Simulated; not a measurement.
Relaxed sheet of SrBrCl (a trial structure of the 1T type), cell area A = 17.219 Å²:

```yaml
crystal:
  lattice:
    - [4.45902, 0.00000, 0.00000]
    - [-2.22951, 3.86162, 0.00000]
    - [0.00000, 0.00000, 32.00000]
  periodic: [true, true, false]
  atoms:
    - { symbol: Sr, position: [0.00000, 0.00000, 0.50270] }
    - { symbol: Cl, position: [0.33333, 0.66667, 0.54563] }
    - { symbol: Br, position: [0.66667, 0.33333, 0.45166] }
```

Method: DFT PBE+D3(BJ), scalar-relativistic, plane waves, PAW. Cutoff 420 eV; k points 6×6×1 on the computed 3-atom cell (Γ-centred); Gaussian smearing, width 0.02 eV; no spin polarisation. The sheet is isolated along c (Coulomb cut-off).

Under strain along x with y held, atoms relaxed, stress positive in compression; ΔE is the free energy at this smearing, of which the stress is the derivative:

```csv
strain (%),σxx (N/m),σyy (N/m),ΔE (meV/cell),thickness (Å)
-2,0.410,0.092,4.45,3.058
+2,-0.371,-0.072,3.92,2.956
```

**Question.** Which in-plane elastic constants follow from the stresses?

**Answer.** Central differences over Δε = 0.04 give C11 = 19.5 N/m from the stress along the strain and C12 = 4.1 N/m from the stress across it. The sheet is hexagonal, so C22 = C11: Poisson's ratio is C12/C11 = 0.21, Young's modulus (C11² − C12²)/C11 = 19 N/m and the shear modulus (C11 − C12)/2 = 7.7 N/m.

**Question.** Do the energies agree?

**Answer.** The second difference [ΔE(−ε) + ΔE(+ε)]/(A·ε²) = (4.45 + 3.92) meV/(17.219 Å² × 0.0004) × 16.02 N/m per eV/Å² = 19.5 N/m should equal C11 = 19.5 N/m; they differ by 0.3 %, so the two routes agree. The stress in compression and in tension differ in size because of the third-order constants.

**Question.** The unstrained thickness between the outer atoms is 3.007 Å. How does it respond?

**Answer.** d ln t/dε = (2.956 − 3.058)/(3.007 × 0.04) = -0.85: the sheet thins as it is stretched, as its bonds turn towards the plane.

**Question.** The gap on the k mesh is 5.367 eV at −2 %, 5.373 eV unstrained and 5.317 eV at +2 %. What is its slope?

**Answer.** On the stretched side -28 meV a percent, on the compressed side 3 meV a percent. The slopes differ, though both band edges stay at the same k points of the mesh: the gap curves with strain, or bands of different character cross there.

Wall-clock times with 3 atoms in the input, where recorded: PBE+D3(BJ) cell relaxation, 28 s; PBE+D3(BJ) relaxation (3 runs), 37 to 45 s each. They ran on one thread (processor not recorded). The times give a sense of scale, and aren't a controlled comparison. The program was a development build.
